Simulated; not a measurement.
Structure optimisation: aluminium, hcp

Method: DFT, PBEsol, plane waves (420 eV) with PAW, scalar-relativistic. The PAW files were generated under PBE, with cores re-solved for the functional.

k-point mesh 13×13×7, Fermi-Dirac smearing 0.1 eV, no spin polarisation. Cell and atoms relax.

Starting structure:

```yaml
crystal:
  lattice:
    - [2.863481482, 0.0, 0.0]
    - [-1.431740741, 2.4798477067, 0.0]
    - [0.0, 0.0, 4.6760652602]
  atoms:
    - { symbol: Al, position: [0.3333333333, 0.6666666667, 0.25] }
    - { symbol: Al, position: [0.6666666667, 0.3333333333, 0.75] }
hamiltonian:
  xc: pbesol
  pseudopotentials:
    kind: paw
    paw:
      Al: "pseudopotentials/Al.paw"
basis:
  ecutwfc: 420
  fft_grid_basis: typed
kpoints:
  mp_grid: { grid: [13, 13, 7], shift: [0, 0, 0] }
magnetization:
  spin_polarized: false
scf:
  occupations: { method: fermi_dirac, width: 0.1 }
relax:
  max_steps: 60
  f_tol: 0.01
  cell: {}
```

The pressure at the start is -1.4 GPa. By how much does the volume change?

From 16.60 to 16.30 Å³ per atom, -1.8 %. The final cell has a = 2.857 Å, c = 4.610 Å (c/a = 1.613).

How much energy does the relaxation gain?

1.5 meV per atom.

The PBEsol relaxation behind this (2 atoms in its input) took 2.9 s of wall time on 2 threads (processor not recorded). The program was a development build.
